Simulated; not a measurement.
# Al2O3 and its competing phases

Level of theory: DFT PBE, scalar-relativistic, plane waves, PAW. All cells share a 420 eV cutoff and Γ-centred k meshes spaced at most about 0.3 Å⁻¹ (2π included). No spin polarisation.

Energies over the elements count from the elements' standard structures at the same level (O₂ as a molecule), with no fitted energy shifts.

Temperature and zero-point effects are left out.

The competitors are the elements and 4 reference phases of this chemical system (from databases or known types: Al11O18, Al2O, Al2O3, AlO2), relaxed at the same level; some compounds that the Crystallography Open Database lists (AlO) aren't among them, so the margin is a lower bound.

The candidate was reached from: 4-, 6-connected net.

Space group C2/c (No. 15). a = 5.065 Å, b = 8.145 Å, c = 4.867 Å, α = 90.00°, β = 112.37°, γ = 90.00°
```tsv
atom	site	symmetry	x	y	z
Al	4e	2	0.5000	0.4083	0.2500
Al	4e	2	0.5000	0.2316	0.7500
O	8f	1	0.2080	0.9048	0.0073
O	4c	-1	0.2500	0.2500	0.0000
```

Q: Where does it stand against these competitors?

A: Not the lowest form: another structure of the same formula lies lower. Its formation energy is -2.882 eV/atom. The lowest competing phase at this composition is this:

```json
{"phase": "Al2O3", "space group": "R-3c (No. 167)", "source": "Materials Project", "share of atoms": "1.0000", "ΔE_f (eV/atom)": "-2.978"}
```

The candidate lies 96 meV/atom above this phase. Its margin to the true hull is at least that. The candidate matches no cell in the subsets of the Crystallography Open Database and the Materials Project at hand. It is metastable at best. Whether it is a true minimum wasn't tested by phonons.
